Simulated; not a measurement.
# Levels of theory for CSnHCl (chair-type functionalised monolayer)

All numbers come from a PAW code. (Calculated; non-magnetic; the phase may be known or hypothetical.)

CSnHCl as a chair-type functionalised monolayer, relaxed with r2SCAN. In-plane lattice: a = 3.617 Å, b = 3.617 Å, γ = 120.0°; thickness between the outer nuclei 4.04 Å. C has 1 H at 1.10 Å and 3 Sn at 2.18 Å; Sn has 3 C at 2.18 Å and 1 Cl at 2.30 Å; H has 1 C at 1.10 Å; Cl has 1 Sn at 2.30 Å.

```yaml
crystal:
  lattice:
    - [3.61720, 0.00000, 0.00000]
    - [-1.80860, 3.13259, 0.00000]
    - [0.00000, 0.00000, 31.87893]
  atoms:
    - { symbol: C, position: [0.33333, 0.66667, 0.32316] }
    - { symbol: Sn, position: [0.66667, 0.33333, 0.30327] }
    - { symbol: H, position: [0.33333, 0.66667, 0.35763] }
    - { symbol: Cl, position: [0.66667, 0.33333, 0.23105] }
```
Periodic in the plane only; c spans the vacuum.

Gaps on the r2SCAN cell, each the least over its mesh and the special points:

| level | k mesh | gap (eV) | kind | edges | least direct gap (eV) | rough cost |
| --- | --- | --- | --- | --- | --- | --- |
| LDA | 12×12×1 | 1.70 | direct | Γ | 1.70 | 22 core-seconds |
| PBE | 12×12×1 | 1.77 | direct | Γ | 1.77 | 30 core-seconds |
| PBE+SOC | 12×12×1 | 1.74 | direct | Γ | 1.74 | 2.4 core-minutes |
| r2SCAN | 12×12×1 | 2.11 | direct | Γ | 2.11 | 50 core-seconds |
| r2SCANh | 6×6×1 | 2.70 | direct | Γ | 2.70 | 9 core-minutes |
| HSE06 | 6×6×1 | 2.72 | direct | Γ | 2.72 | 8 core-minutes |
| HSE06+SOC | 6×6×1 | 2.68 | direct | Γ | 2.68 | 30 core-minutes |
| PBE0 | 6×6×1 | 3.40 | direct | Γ | 3.40 | 9 core-minutes |
| Hartree-Fock | 6×6×1 | 6.96 | direct | Γ | 6.96 | 10 core-minutes |

PBE: smearing of 0.02 eV; the others have fixed occupations.
Wave cutoffs: 420 eV, 500 eV (r2SCAN, r2SCANh).
Costs come from shared machines and give only the order; PBE's includes the band path. The runs had 4 threads of Arm Neoverse V2 (shared host).

The HSE06 gap is direct at Γ: 2.72 eV. Spin-orbit coupling changes the PBE gap by -0.03 eV, to 1.74 eV. Spin-orbit coupling changes the HSE06 gap by -0.04 eV, to 2.68 eV.

r2SCAN covers 36 % of the step from PBE to HSE06, while HSE06 needs about 9 times r2SCAN's rough cost (on a coarser mesh). For gaps to 0.1 eV, spin-orbit coupling (up to 0.04 eV here) can be left out. Among these functionals the gap stays direct.

Only the levels marked +SOC include spin-orbit coupling.

The meshes of the hybrids are coarse, so their gaps aren't converged to the digits shown.

For some runs the program warns that the potential is rough where the density is thin, which bears on empty states near the vacuum.
